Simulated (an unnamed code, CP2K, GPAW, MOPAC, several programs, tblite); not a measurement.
**Many methods on one cell: Cd2SO (ordering on rocksalt)**

An ordered 4-atom cell of Cd2SO on the rocksalt lattice (R-3m), relaxed with r2SCAN in the unnamed code, was computed with several methods. It is trigonal, R-3m (No. 166); conventional cell a = 3.604 Å, c = 17.535 Å, 16.44 Å³ an atom. Around O lie 6 Cd at 2.44 Å; around S lie 6 Cd at 2.66 Å; around Cd lie 3 O at 2.44 Å and 3 S at 2.66 Å. No spin polarisation. The prototype was imposed, so other structures may be more stable.

```cif
data_structure
_symmetry_space_group_name_H-M 'R-3m:H'
_symmetry_Int_Tables_number 166
_cell_length_a 3.6042
_cell_length_b 3.6042
_cell_length_c 17.5350
_cell_angle_alpha 90.000
_cell_angle_beta 90.000
_cell_angle_gamma 120.000
_cell_volume 197.26
loop_
_atom_site_label
_atom_site_type_symbol
_atom_site_symmetry_multiplicity
_atom_site_Wyckoff_symbol
_atom_site_fract_x
_atom_site_fract_y
_atom_site_fract_z
_atom_site_occupancy
O1 O 3 a 0.00000 0.00000 0.00000 1
S1 S 3 b 0.66667 0.33333 0.83333 1
Cd1 Cd 6 c 0.33333 0.66667 0.92749 1
```

Gaps and times are for a single point on this cell; volume and bulk modulus come from each method's own relaxation or energy curve at fixed shape, which is too stiff where a cell has free coordinates or axes. Times are rough, from shared hosts (Arm Neoverse V1), and each method has its own mesh and cell size. A double dagger marks a value from a curve with shape and coordinates held. PM6 (MOPAC), PM7 (MOPAC), GFN1-xTB (tblite), GFN2-xTB (tblite) treat a cluster of cells at its zone centre, which samples few k points: where these miss a band edge, the gap comes out too large for that reason alone. Gaps from k meshes are read at a limited set of points (mesh, symmetry points, PBE's band edges), so each method's own least gap may be somewhat smaller. xTB and the PM methods were fitted mostly to molecules, and can miss a solid's gap by electronvolts. Minimal bases can be far off for gaps. d marks a direct gap, i an indirect one (no mark: not told apart), a dash a value that wasn't computed or didn't pass its checks.

```
                              method              kind      gap (eV)  own volume (Å³/atom)  bulk modulus (GPa)  atoms computed  processor time
light PBE (260 eV and a coarse mesh)  light plane-wave  overlap 0.08                     –                   –               4           1.6 s
                   GFN1-xTB (tblite)     tight binding             0                     –                   –             108               –
                                 PBE         semilocal  overlap 0.06                 16.96                 92‡               4           8.5 s
                         PM6 (MOPAC)    semi-empirical          2.04                     –                   –             108               –
                   GFN2-xTB (tblite)     tight binding             0                16.75‡                 46‡             108               –
                         PM7 (MOPAC)    semi-empirical          2.38                     –                   –             108               –
                              r2SCAN         semilocal  overlap 0.02                 16.44                107‡               4            22 s
                      PBE/SZV (CP2K)       small basis  overlap 0.15                17.52‡                101‡               4               –
              PBE/single zeta (GPAW)       small basis             0                     –                   –               4               –
                     PBE/DZVP (CP2K)       small basis  overlap 0.09                17.27‡                 88‡               4               –
```

Volumes against r2SCAN's: PBE +3.2 %.

With PBE and r2SCAN the bands overlap or touch, or nearly. Semilocal functionals can close a real gap, so this doesn't show a metal; small gaps of other methods may in turn close between the points read or with spin-orbit coupling, and the solid may be a semimetal.

Spin-orbit coupling is left out.
